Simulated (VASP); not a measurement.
# CdO (Pm-3m) in VASP: notebook

The runs below take CdO through relaxation of cell and atoms, with PBE.

Program: VASP 6.6.1. These are calculated values, not measurements. Logs are shortened: lines on timing, memory, paths and dates and some standing lists are left out, and cuts for length are marked.

### Step 1. The crystal as given

It takes space group Pm-3m (No. 221, cubic). The conventional cell has a = 2.839 Å, b = 2.839 Å, c = 2.839 Å, α = 90.00°, β = 90.00°, γ = 90.00°. Cd (site symmetry m-3m) has 8 O at 2.46 Å as nearest neighbours. Around O (site symmetry m-3m) lie 8 Cd at 2.46 Å.

The cell was built by a generator and needn't be a form met in nature.

### Step 2. Relaxation of cell and atoms, PBE, target pressure 0.0001 GPa, at which the enthalpy is minimised

The input, INCAR:

```
SYSTEM = CdO
PREC = Accurate
ENCUT = 520
EDIFF = 1E-7
ISMEAR = 0
SIGMA = 0.1
LREAL = .False.
LASPH = .True.
NELM = 80
ALGO = Normal
ISIF = 3
LWAVE = .False.
LCHARG = .False.
GGA = PE
IBRION = 2
NSW = 80
EDIFFG = -0.002
PSTRESS = 0.001
```

The input, KPOINTS:

```
Automatic mesh
0
Gamma
  4 4 4
  0 0 0
```

The input, POSCAR:

```
CdO                                     
1.0
    2.8391899229     -0.0000000000      0.0000000000
   -0.0000000000      2.8391899229      0.0000000000
   -0.0000000000     -0.0000000000      2.8391899229
  Cd              O             
     1     1
Direct
     0.0000000000000000    0.0000000000000000    0.0000000000000000
     0.5000000000000000    0.5000000000000000    0.5000000000000000
```

Potentials or basis: VASP PAW PBE potentials, release 64 (Cd, O).

Run with:

```bash
cat potpaw_PBE.64/Cd/POTCAR potpaw_PBE.64/O/POTCAR > POTCAR
mpirun -np 1 vasp_std > vasp.out
```

OUTCAR:

```text
SYSTEM = CdO
   PREC = Accurate
   ENCUT = 520
   EDIFF = 1E-7
   ISMEAR = 0
   LREAL = .False.
   LASPH = .True.
   NELM = 80
   ISIF = 3
   GGA = PE
   IBRION = 2
   NSW = 80
   EDIFFG = -0.002
   PSTRESS = 0.001

 ion  position               nearest neighbor table
   1  0.000  0.000  0.000-   2 2.46   2 2.46   2 2.46   2 2.46   2 2.46   2 2.46   2 2.46   2 2.46

   2  0.500  0.500  0.500-   1 2.46   1 2.46   1 2.46   1 2.46   1 2.46   1 2.46   1 2.46   1 2.46

  LATTYP: Found a simple cubic cell.
 ALAT       =     2.8391899229

  Lattice vectors:

 A1 = (   2.8391899229,   0.0000000000,   0.0000000000)
 A2 = (   0.0000000000,   2.8391899229,   0.0000000000)
 A3 = (   0.0000000000,   0.0000000000,   2.8391899229)

Analysis of symmetry for initial positions (statically):
=====================================================================
 Subroutine PRICEL returns:
 Original cell was already a primitive cell.

 Routine SETGRP: Setting up the symmetry group for a
 simple cubic supercell.

 Subroutine GETGRP returns: Found 48 space group operations
 (whereof 48 operations were pure point group operations)
 out of a pool of 48 trial point group operations.

The static configuration has the point symmetry O_h .

Analysis of symmetry for dynamics (positions and initial velocities):
=====================================================================
 Subroutine PRICEL returns:
 Original cell was already a primitive cell.

 Routine SETGRP: Setting up the symmetry group for a
 simple cubic supercell.

 Subroutine GETGRP returns: Found 48 space group operations
 (whereof 48 operations were pure point group operations)
 out of a pool of 48 trial point group operations.

The dynamic configuration has the point symmetry O_h .

 Subroutine INISYM returns: Found 48 space group operations
 (whereof 48 operations are pure point group operations),
 and found     1 'primitive' translations

----------------------------------------------------------------------------------------

                                     Primitive cell

  volume of cell :      22.8867

  direct lattice vectors                    reciprocal lattice vectors
     2.839189923  0.000000000  0.000000000     0.352213141  0.000000000  0.000000000
     0.000000000  2.839189923  0.000000000     0.000000000  0.352213141  0.000000000
     0.000000000  0.000000000  2.839189923     0.000000000  0.000000000  0.352213141

  length of vectors
     2.839189923  2.839189923  2.839189923     0.352213141  0.352213141  0.352213141

  position of ions in fractional coordinates (direct lattice)
     0.000000000  0.000000000  0.000000000
     0.500000000  0.500000000  0.500000000

  ion indices of the primitive-cell ions
   primitive index   ion index
                 1           1
                 2           2

----------------------------------------------------------------------------------------

 KPOINTS: Automatic mesh

Automatic generation of k-mesh.
 Grid dimensions read from file:
 generate k-points for:    4    4    4

 Generating k-lattice:

  Cartesian coordinates                     Fractional coordinates (reciprocal lattice)
     0.088053285  0.000000000  0.000000000     0.250000000  0.000000000  0.000000000
     0.000000000  0.088053285  0.000000000     0.000000000  0.250000000  0.000000000
     0.000000000  0.000000000  0.088053285     0.000000000  0.000000000  0.250000000

  Length of vectors
     0.088053285  0.088053285  0.088053285

  Shift w.r.t. Gamma in fractional coordinates (k-lattice)
     0.000000000  0.000000000  0.000000000

 Subroutine IBZKPT returns following result:
 ===========================================

 Found     10 irreducible k-points:

 Following reciprocal coordinates:
            Coordinates               Weight
  0.000000  0.000000  0.000000      1.000000
  0.250000  0.000000  0.000000      6.000000
  0.500000  0.000000  0.000000      3.000000
  0.250000  0.250000  0.000000     12.000000
  0.500000  0.250000  0.000000     12.000000
  0.500000  0.500000  0.000000      3.000000
  0.250000  0.250000  0.250000      8.000000
  0.500000  0.250000  0.250000     12.000000
  0.500000  0.500000  0.250000      6.000000
  0.500000  0.500000  0.500000      1.000000
   k-points           NKPTS =     10   k-points in BZ     NKDIM =     10   number of bands    NBANDS=     13
   number of dos      NEDOS =    301   number of ions     NIONS =      2
   total plane-waves  NPLWV =  13824
   dimension x,y,z NGX =    24 NGY =   24 NGZ =   24
   dimension x,y,z NGXF=    48 NGYF=   48 NGZF=   48
   ions per type =               1   1
   NGX,Y,Z   is equivalent  to a cutoff of  14.05, 14.05, 14.05 a.u.
   NGXF,Y,Z  is equivalent  to a cutoff of  28.11, 28.11, 28.11 a.u.
 SYSTEM =  CdO
   PREC   = accura    normal or accurate (medium, high low for compatibility)
   ISTART =      0    job   : 0-new  1-cont  2-samecut
   ICHARG =      2    charge: 1-file 2-atom 10-const
   ISPIN  =      1    spin polarized calculation?
   LNONCOLLINEAR =      F non collinear calculations
   LSORBIT =      F    spin-orbit coupling
   LASPH  =      T    aspherical Exc in radial PAW
   ENCUT  =  520.0 eV  38.22 Ry    6.18 a.u.   5.28  5.28  5.28*2*pi/ulx,y,z
   NELM   =     80;   NELMIN=  2; NELMDL= -5     # of ELM steps
   EDIFF  = 0.1E-06   stopping-criterion for ELM
   LREAL  =      F    real-space projection
   EDIFFG = -.2E-02   stopping-criterion for IOM
   NSW    =     80    number of steps for IOM
   IBRION =      2    ionic relax: 0-MD 1-quasi-New 2-CG
   NFREE  =      1    steps in history (QN), initial steepest desc. (CG)
   ISIF   =      3    stress and relaxation
   ISYM   =      2    0-nonsym 1-usesym 2-fastsym
   POTIM  = 0.5000    time-step for ionic-motion
   TEBEG  =    0.0;   TEEND  =   0.0 temperature during run
   PSTRESS=    0.0 pullay stress
   NELECT =      18.0000    total number of electrons
   NUPDOWN=      -1.0000    fix difference up-down
   EMIN   =  10.00;   EMAX   =-10.00  energy-range for DOS
   EFERMI =   0.00;   METHOD = LEGACY
   ISMEAR =     0;   SIGMA  =   0.10  broadening in eV -4-tet -1-fermi 0-gaus
   EFERMI_NEDOS =   21; number of points for ismear=-14 and -15
   IALGO  =     38    algorithm
   IMIX   =      4    mixing-type and parameters
     AMIX     =   0.40;   BMIX     =  1.00
     AMIX_MAG =   1.60;   BMIX_MAG =  1.00
  volume/ion in A,a.u.               =      11.44        77.22
  Fermi-wavevector in a.u.,A,eV,Ry     =   1.511139  2.855640 31.069483  2.283543
  Thomas-Fermi vector in A             =   2.621236
   LORBIT       =      0    0 simple, 1 ext, 2 COOP (PROOUT), +10 PAW based schemes
   GGA     = PE    functional components
   LHFCALC =     F    Hartree Fock is set to
   AEXX    =    0.0000 exact exchange contribution
   IVDW    =     0    specifies the selected vdW correction
   LEPSILON=     F    determine dielectric tensor
   LRPA    =     F    only Hartree local field effects (RPA)
 conjugate gradient relaxation of ions
 non-spin polarized calculation
 Gauss-broadening in eV      SIGMA  =   0.10
  energy-cutoff  :      520.00
  volume of cell :       22.89
 maximum number of plane-waves:       627
 NGX is ok and might be reduce to    24
   NGX = 11   NGY = 11   NGZ = 11

--------------------------------------- Ionic step        1  -------------------------------------------

 number of electron      18.0000012 magnetization

 Free energy of the ion-electron system (eV)
  ---------------------------------------------------
  ext. energy  EPLUGINS =         0.00000000
  ---------------------------------------------------
  free energy    TOTEN  =        -6.76927471 eV

  energy without entropy =       -6.76596011  energy(sigma->0) =       -6.76761741

------------------------ aborting loop because EDIFF is reached ----------------------------------------

  FORCE on cell =-STRESS in cart. coord.  units (eV):
  Direction    XX          YY          ZZ          XY          YZ          ZX
  --------------------------------------------------------------------------------------
  -------------------------------------------------------------------------------------
  Total        2.5716353      2.5716353      2.5716353     -0.0000000      0.0000000     -0.0000000
  in kB      180.0265796    180.0265796    180.0265796     -0.0000000      0.0000000     -0.0000000
  external PRESSURE =     180.0255796 kB  Pullay stress =       0.0010000 kB

 VOLUME and BASIS-vectors are now :
 -----------------------------------------------------------------------------
  energy-cutoff  :      520.00
  volume of cell :       22.89
      direct lattice vectors                 reciprocal lattice vectors
     2.839189923  0.000000000  0.000000000     0.352213141  0.000000000  0.000000000
     0.000000000  2.839189923  0.000000000     0.000000000  0.352213141  0.000000000
     0.000000000  0.000000000  2.839189923     0.000000000  0.000000000  0.352213141
[... 77 lines left out ...]
 POSITION                                       TOTAL-FORCE (eV/Angst)
 -----------------------------------------------------------------------------------
      0.00000      0.00000      0.00000        -0.000000     -0.000000      0.000000
      1.47039      1.47039      1.47039         0.000000      0.000000      0.000000
 -----------------------------------------------------------------------------------
    total drift:                                0.000000      0.000000     -0.000000

  FREE ENERGIE OF THE ION-ELECTRON SYSTEM (eV)
  ---------------------------------------------------
  free  energy   TOTEN  =        -6.8985963113 eV

  energy  without entropy=       -6.8952043730  energy(sigma->0) =       -6.89690034

  enthalpy is  TOTEN    =        -6.8985804375 eV   P V=        0.0000158738

[... ionic steps 4 to 13 ...]

--------------------------------------- Ionic step       14  -------------------------------------------

 number of electron      17.9999993 magnetization

------------------------ aborting loop because EDIFF is reached ----------------------------------------

  FORCE on cell =-STRESS in cart. coord.  units (eV):
  Direction    XX          YY          ZZ          XY          YZ          ZX
  --------------------------------------------------------------------------------------
  -------------------------------------------------------------------------------------
  Total        0.0270691      0.0270691      0.0270691     -0.0000000      0.0000000     -0.0000000
  in kB        1.7077709      1.7077709      1.7077709     -0.0000000      0.0000000     -0.0000000
  external PRESSURE =       1.7067709 kB  Pullay stress =       0.0010000 kB

 VOLUME and BASIS-vectors are now :
 -----------------------------------------------------------------------------
  energy-cutoff  :      520.00
  volume of cell :       25.40
      direct lattice vectors                 reciprocal lattice vectors
     2.939353328 -0.000000000  0.000000000     0.340210886  0.000000000 -0.000000000
    -0.000000000  2.939353328 -0.000000000     0.000000000  0.340210886  0.000000000
     0.000000000 -0.000000000  2.939353328    -0.000000000  0.000000000  0.340210886
[... 46 lines left out ...]
  FREE ENERGIE OF THE ION-ELECTRON SYSTEM (eV)
  ---------------------------------------------------
  free  energy   TOTEN  =        -6.8985900453 eV

  energy  without entropy=       -6.8952000312  energy(sigma->0) =       -6.89689504

  enthalpy is  TOTEN    =        -6.8985741877 eV   P V=        0.0000158577

--------------------------------------- Ionic step       16  -------------------------------------------

 number of electron      17.9999993 magnetization

 Free energy of the ion-electron system (eV)
  ---------------------------------------------------
  ext. energy  EPLUGINS =         0.00000000
  ---------------------------------------------------
  free energy    TOTEN  =        -6.89859671 eV

  energy without entropy =       -6.89520499  energy(sigma->0) =       -6.89690085

 E-fermi :   2.4083     XC(G=0): -11.9549

 val. band max:        2.3391816958   @ k =   0.5000   0.0000   0.0000
 cond. band min:       3.8572839754   @ k =   0.2500   0.0000   0.0000
 fundamental gap:      1.5181022796
 Fermi energy:         2.4083189603

 k-point     1 :       0.0000    0.0000    0.0000
  band No.  band energies     occupation
      1     -14.7804      2.00000
      2      -5.8918      2.00000
      3      -5.8918      2.00000
      4      -4.3783      2.00000
      5      -4.3783      2.00000
      6      -4.3783      2.00000
      7       0.6943      2.00000
      8       1.3383      2.00000
      9       1.3383      2.00000
     10       1.3383      2.00000
     11      16.3494      0.00000
     12      16.3494      0.00000
     13      18.0430      0.00000

 k-point     2 :       0.2500    0.0000    0.0000
  band No.  band energies     occupation
      1     -14.4312      2.00000
      2      -5.8227      2.00000
      3      -5.6221      2.00000
      4      -4.7197      2.00000
      5      -4.7197      2.00000
      6      -4.3550      2.00000
      7      -1.5038      2.00000
      8       1.8475      2.00000
      9       1.8475      2.00000
     10       3.8573      0.00000
     11      11.9810      0.00000
[... 150 lines left out ...]
 POSITION                                       TOTAL-FORCE (eV/Angst)
 -----------------------------------------------------------------------------------
      0.00000      0.00000      0.00000         0.000000      0.000000      0.000000
      1.47033      1.47033      1.47033        -0.000000     -0.000000      0.000000
 -----------------------------------------------------------------------------------
    total drift:                                0.000000      0.000000     -0.000000

  FREE ENERGIE OF THE ION-ELECTRON SYSTEM (eV)
  ---------------------------------------------------
  free  energy   TOTEN  =        -6.8985967110 eV

  energy  without entropy=       -6.8952049893  energy(sigma->0) =       -6.89690085

  enthalpy is  TOTEN    =        -6.8985808392 eV   P V=        0.0000158718

 reached required accuracy - stopping structural energy minimisation
```

It took 31 s on 1 thread of AMD EPYC 7R13 (Zen 3), shared host; peak memory 0.11 GiB.

What came out:

| Quantity | Value |
| --- | --- |
| Free energy | -6.8986 eV |
| Relaxed volume | 12.71 Å³/atom |
| Relaxed cell | a = 2.941 Å, b = 2.941 Å, c = 2.941 Å, α = 90.00°, β = 90.00°, γ = 90.00° |
| Space group after relaxing (to 0.05 Å) | Pm-3m (No. 221) |
| Energy change on relaxing (the enthalpy is what falls) | -64.7 meV/atom |
| Ionic steps | 16 |
| Pressure after relaxing | 0.0 GPa |
| Band gap on the k mesh | none (metal or under the smearing width) |

The path:
| step | energy change (eV) | largest force (eV/Å) | pressure (GPa) | volume (Å³) |
| --- | --- | --- | --- | --- |
| 1 | 0.0000 | 0.0000 | 18.00 | 22.89 |
| 2 | -0.0717 | 0.0000 | -8.68 | 27.42 |
| 3 | -0.1293 | 0.0000 | -0.04 | 25.43 |
| 4 | -0.1293 | 0.0000 | 0.25 | 25.38 |
| 5 | -0.1293 | 0.0000 | 0.25 | 25.38 |
| 6 | -0.1293 | 0.0000 | 0.23 | 25.38 |
| 7 | -0.1293 | 0.0000 | 0.23 | 25.38 |
| 8 | -0.1293 | 0.0000 | 0.23 | 25.38 |
| 9 | -0.1293 | 0.0000 | 0.23 | 25.38 |
| 10 | -0.1293 | 0.0000 | 0.24 | 25.38 |
| 11 | -0.1293 | 0.0000 | 0.24 | 25.39 |
| 12 | -0.1293 | 0.0000 | 0.22 | 25.39 |
| 13 | -0.1293 | 0.0000 | 0.20 | 25.39 |
| 14 | -0.1293 | 0.0000 | 0.17 | 25.40 |
| 15 | -0.1293 | 0.0000 | 0.11 | 25.41 |
| 16 | -0.1293 | 0.0000 | -0.01 | 25.43 |

Final structure:
```
CELL_PARAMETERS angstrom
2.94067 0.00000 0.00000
0.00000 2.94067 0.00000
0.00000 0.00000 2.94067
ATOMIC_POSITIONS crystal
Cd 0.00000 0.00000 0.00000
O 0.50000 0.50000 0.50000
```

Levels at points of the mesh, in eV from the Fermi level:
```tsv
k point	band 6	band 7	band 8	band 9	band 10	band 11	band 12	band 13
(0.00, 0.00, 0.00)	-6.79	-1.71	-1.07	-1.07	-1.07	13.94	13.94	15.63
(0.50, 0.00, 0.00)	-6.74	-4.43	-0.07	-0.07	4.11	5.31	14.49	14.59
(0.50, 0.50, 0.00)	-6.42	-3.74	-3.74	-0.37	3.03	8.62	8.62	14.20
(0.50, 0.50, 0.50)	-6.39	-0.96	-0.96	-0.96	5.54	5.54	5.54	8.96
```

Caveat: the k mesh is coarse (spacing up to 0.55 Å⁻¹), so the values aren't converged; the cell is relaxed towards a set pressure, so the enthalpy falls and the energy may rise.

[end of part 1 of 2]
